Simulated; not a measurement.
Level of theory: DFT PBE, scalar-relativistic, plane waves, PAW. Each cell gets a short relaxation within its symmetry: 420 eV, a coarse mesh through Γ, smearing of 0.2 eV, at most 16 steps to 0.08 eV/Å and 0.8 GPa. No spin polarisation. Energies are free energies per atom, good to about 0.1 eV/atom between metallic cells, end volumes are rough, and groups of ends are read at 0.1 Å.

These relaxed cells of Zr2Si4GePd both derive from the fcc lattice, more or less distorted, and differ in how Zr, Si, Ge and Pd are arranged on its sites.

Cell 1.

```
CELL_PARAMETERS angstrom
3.00768 0.00000 0.00000
0.00000 3.00768 0.00000
0.00000 0.00000 14.93276
ATOMIC_POSITIONS crystal
Zr 0.00000 0.00000 0.50313
Zr 0.00000 0.00000 0.76210
Si 0.50000 0.50000 0.10446
Si 0.50000 0.50000 0.37008
Si 0.50000 0.50000 0.63180
Si 0.50000 0.50000 0.89198
Ge 0.00000 0.00000 0.24310
Pd 0.00000 0.00000 0.99334
```

Cell 2.

```
CELL_PARAMETERS angstrom
-2.96090 2.96090 3.77966
2.96090 -2.96090 3.77966
2.96090 2.96090 -3.77966
ATOMIC_POSITIONS crystal
Zr 0.50000 0.00000 0.50000
Zr 0.00000 0.50000 0.50000
Si 0.95333 0.55117 0.00000
Si 0.55117 0.95333 0.00000
Si 0.04667 0.04667 0.59784
Si 0.44883 0.44883 0.40216
Ge 0.50000 0.50000 0.00000
Pd 0.00000 0.00000 0.00000
```

Q: Which ordering is lower in energy, and by how much?

A: Cell 2 (I-42m) is lower; cell 1 (P4mm) lies about 0.15 eV/atom higher. Cell 2, 16.6 Å³/atom: around Zr lie 8 Si at 2.84–2.86 Å, 2 Ge at 2.96 Å and 2 Pd at 2.96 Å; Si is surrounded by 1 Pd at 2.52 Å, 1 Ge at 2.54 Å, 4 Zr at 2.84–2.86 Å, 4 Si at 3.02 Å, 1 Ge at 3.13 Å and 1 Pd at 3.15 Å; around Ge lie 4 Si at 2.54 Å, 4 Zr at 2.96 Å and 4 Si at 3.13 Å; Pd has 4 Si at 2.52 Å, 4 Zr at 2.96 Å and 4 Si at 3.15 Å. Cell 1, 16.9 Å³/atom: Zr on its first site has 8 Si at 2.87–2.91 Å and 4 Zr at 3.01 Å; Si on its first site has 4 Pd at 2.70 Å, 4 Ge at 2.97 Å and 5 Si at 3.01–3.17 Å; around Ge lie 8 Si at 2.85–2.97 Å and 4 Ge at 3.01 Å; around Pd lie 8 Si at 2.61–2.70 Å, 4 Pd at 3.01 Å and 1 Zr at 3.45 Å; 4 more sites not described.

Cells relaxed within their symmetry can be saddle points. Other orderings may lie lower.

The energies favour the ordering that mixes Zr, Pd and Ge over the one that stacks them in separate layers, though the size of the preference is only roughly fixed. In cell 2, Si moves off the centre of its surroundings, trading equal contacts for one short and one long contact to each of Pd and Ge. The Pd–Si distance of 2.52 Å fits bonding between Pd d and Si p states, whereas Ge–Si at 2.54 Å is still stretched for a covalent bond. In cell 1 the shortest Ge–Si contact is 2.85 Å, too long for much directional bonding.

Zr–Pd contacts probably help as well: they shorten from 3.45 Å in cell 1 to 2.96 Å in cell 2, and early and late transition metals attract strongly through d–d hybridisation and charge transfer. Zr–Si distances differ much less, so they are a less obvious source of the preference. The comparison doesn't separate the gain due to the Si displacements from that due to the changed metal neighbours.

Run times: of two of the runs behind this (PBE cell relaxation; inputs of 8 atoms), the shorter took 29 s of wall time and the longer 68 s, on one thread of Intel Xeon Platinum 8488C (Sapphire Rapids). Launch command: `dft run input.yaml --threads 1 --pin off --max-ram 2560MiB --backend cpu --events-out ev --progress --plain --runs-dir out`. The hosts were shared, and the program was a development build.
